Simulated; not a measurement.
## Charge transition levels of Sr started on a Ga site in spinel ZnGa2O4 (first site at 0.500, 0.500, 0.500 in fractions of the cell)

Supercell of 56 atoms (a = 8.340 Å, b = 8.340 Å, c = 8.340 Å, α = 90.00°, β = 90.00°, γ = 90.00°), the single k point (¼, ¼, ¼) without its symmetry partners, the program with PAW and plane waves, without spin–orbit coupling. Each charge state was relaxed with PBEsol; where several starts ran, each row takes the lowest. The valence top and gap of the host come from its small cell on a dense mesh, with the band extrema sought between the mesh points, lined up by the mean potential. Energies hold the monopole and alignment terms (assumed dielectric constant 10.4) and put the Fermi level at the host's valence top.

PBEsol (host gap 2.50 eV):

```tsv
charge	energy less that of q = 0 (eV)	moment (μB)	nearest atoms to the placed atom or the middle of the vacant sites (Å)
0	0.000	1.0	O 2.31, O 2.31, O 2.31, O 2.31
−1	0.656	0 (no spin)	O 2.32, O 2.32, O 2.32, O 2.32
```

Q: Where do the PBEsol transition levels lie? A level (q/q′) is [E(q′) − E(q)]/(q − q′).

A: Among the charges computed, from the valence top: (0/−1) at 0.66 eV.

Semilocal functionals tend to spread a hole or an electron that a hybrid traps.

Strontium on the gallium site acts as a deep acceptor: of the two charge states computed, the neutral one is lower for Fermi levels below 0.66 eV and the negative one above it. Sr²⁺ brings one valence electron fewer than the Ga³⁺ it replaces, so the neutral centre carries a hole, probably in O 2p states, consistent with its moment of 1.0 μB. The level lies far too high above the valence band for appreciable thermal ionisation at room temperature, so this centre would be a poor source of free holes.

The listed Sr–O distances are short for strontium, as expected for a large ion squeezed into a gallium site. They barely change on charging, which suggests that the hole is not pinned to one of these four oxygens. The host gap is well below the measured one, as is usual for a semilocal functional, so the level's depth is less certain than its acceptor character. Whether strontium would prefer the zinc site, where it is isovalent, remains open.

Wall times: PBEsol single point (7 runs), 0.3 to 16 s each on 2 to 8 threads, plus one NVIDIA GB300 or H100 GPU for 5 of the runs; PBEsol relaxation (2 runs, 56 atoms), 7.4 to 29 s each on 7 to 8 threads, plus one NVIDIA GB200 GPU for one of the runs. They ran on 2 to 8 threads of AMD EPYC 7R13 or Arm Neoverse V2 (where recorded), plus one NVIDIA GB200 or GB300 or H100 GPU for 6 of the runs. Launch command of the longest: `dft run in.yaml --threads 7 --pin off --max-ram 13300MiB --runs-dir r --events-out ev --progress --plain`. The times give a sense of scale, and aren't a controlled comparison. Some machines were shared with other jobs. The program was a development build.
